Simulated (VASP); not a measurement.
Set up this calculation in VASP 6.6.1, as the native input.

```yaml
Task: single point
Functional: PBE
Dispersion: D3(BJ)
Potentials_or_basis: VASP PAW PBE potentials, release 64 (Pb_d, Se)
Cutoff: 520 eV
k_mesh: 6 × 6 × 6
Occupations: fermi-dirac, width 0.02 eV
Spin: no spin polarisation
Dipole_correction: no
Further_INCAR_settings: ALGO = Normal; EDIFF = 1e-06; NBANDS = 20
```

The structure of PbSe2 lies in POSCAR:

```
PbSe2
1.0
    2.0191751640      1.1657713245      5.5858156653
   -2.0191751640      1.1657713245      5.5858156653
    0.0000000000     -2.3315426489      5.5858156653
Pb Se
1 2
Direct
    0.0000000000      0.0000000000      0.0000000000
    0.2300987378      0.2300987378      0.2300987378
    0.7699012622      0.7699012622      0.7699012622
```

The cell was built by a generator and needn't be a form met in nature.

One way to write it, as run:

INCAR

```
ALGO     = Normal         # electronic algorithm
EDIFF    = 1E-6           # SCF threshold, eV
ENCUT    = 520            # plane-wave cutoff, eV
GGA      = PE             # functional
ISIF     = 2              # what is computed and relaxed
ISMEAR   = -1             # smearing method
IVDW     = 12             # dispersion correction
LASPH    = True           # aspherical terms in the spheres
LCHARG   = True           # write CHGCAR
LELF     = True           # ELF
LREAL    = False          # projectors in reciprocal space
LVHAR    = True         
LWAVE    = False          # write WAVECAR
NBANDS   = 20             # bands
NELM     = 100            # most SCF steps
PREC     = Accurate       # precision mode
SIGMA    = 0.02           # smearing width, eV
```

KPOINTS

```
k-points
0
Gamma
  6 6 6
```

Potentials or basis: VASP PAW PBE potentials, release 64 (Pb_d, Se).

Run with:

```console
$ cat potpaw_PBE.64/Pb_d/POTCAR potpaw_PBE.64/Se/POTCAR > POTCAR
$ mpirun -np 1 vasp_std > vasp.out
```

It gave:

| Quantity | Value |
| --- | --- |
| Pressure | 0.0 GPa |
| Largest force | 0.008 eV/Å |
| Band gap on the k mesh | none (metal or under the smearing width) |
| Dispersion energy per atom | -0.377 eV |

Caveat: pairwise dispersion overbinds metals, which lowers pressure and volume.

Wall time 100 s on 1 thread of AMD EPYC 7R13 Processor (Zen 3) (shared host), peak memory 0.31 GiB.
